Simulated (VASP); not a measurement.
Wanted: the native input for a VASP 6.6.1 run.

```yaml
Task: single point
Functional: PBE
Potentials_or_basis: VASP PAW PBE potentials, release 64 (Sn_d, S)
Cutoff: 520 eV
k_mesh: 2 × 2 × 1
Occupations: fermi-dirac, width 0.02 eV
Spin: no spin polarisation
Dipole_correction: no
Further_INCAR_settings: ALGO = Fast; EDIFF = 1e-06; NBANDS = 64
```

The structure of SnS2 lies in POSCAR:

```
SnS2
1.0
    7.4000000000      0.0000000000      0.0000000000
   -3.7000000000      6.4085880000      0.0000000000
    0.0000000000      0.0000000000     14.9000000000
Sn S
4 8
Direct
   -0.0392813557     -0.0187248736      0.2140000000
    0.0081325561      0.5268867339      0.1413087248
    0.4978939530      0.0041662844      0.1664295302
    0.4781467232      0.4780772301      0.1479194631
    0.3127167778      0.1574605826      0.2719530201
    0.1448359943      0.3448341507      0.0523758389
    0.3401649204      0.6438703814      0.2604899329
    0.1865360267      0.8630450265      0.0609865772
    0.8189398502      0.1900418626      0.2639597315
    0.6357042517      0.2837598547      0.0552080537
    0.8036937027      0.6050630810      0.2729597315
    0.7203875684      0.8649643260      0.0801677852
```

The cell was built by a generator and needn't be a form met in nature.

One way to write it, as run:

INCAR

```
ALGO = Fast
EDIFF = 1E-6
ENCUT = 520
GGA = PE
ISIF = 2
ISMEAR = -1
LASPH = True
LCHARG = False
LREAL = False
LWAVE = False
NBANDS = 64
NELM = 100
PREC = Accurate
SIGMA = 0.02
```

KPOINTS

```
k-points
0
Gamma
  2 2 1
```

Potentials or basis: VASP PAW PBE potentials, release 64 (Sn_d, S).

The run is started by

```sh
$ cat potpaw_PBE.64/Sn_d/POTCAR potpaw_PBE.64/S/POTCAR > POTCAR
$ mpirun -np 1 vasp_std > vasp.out
```

It gave:

| Quantity | Value |
| --- | --- |
| Largest force | 1.712 eV/Å |
| Band gap on the k mesh | 0.89 eV, direct |

Caveat: the k mesh is coarse (spacing up to 0.49 Å⁻¹), so the values aren't converged; spin-orbit coupling is left out, which moves the levels of the heavy elements.

Run time: 4.5 min on 1 thread of AMD EPYC 9R45 (Zen 5) (shared host), peak memory 0.7 GiB.
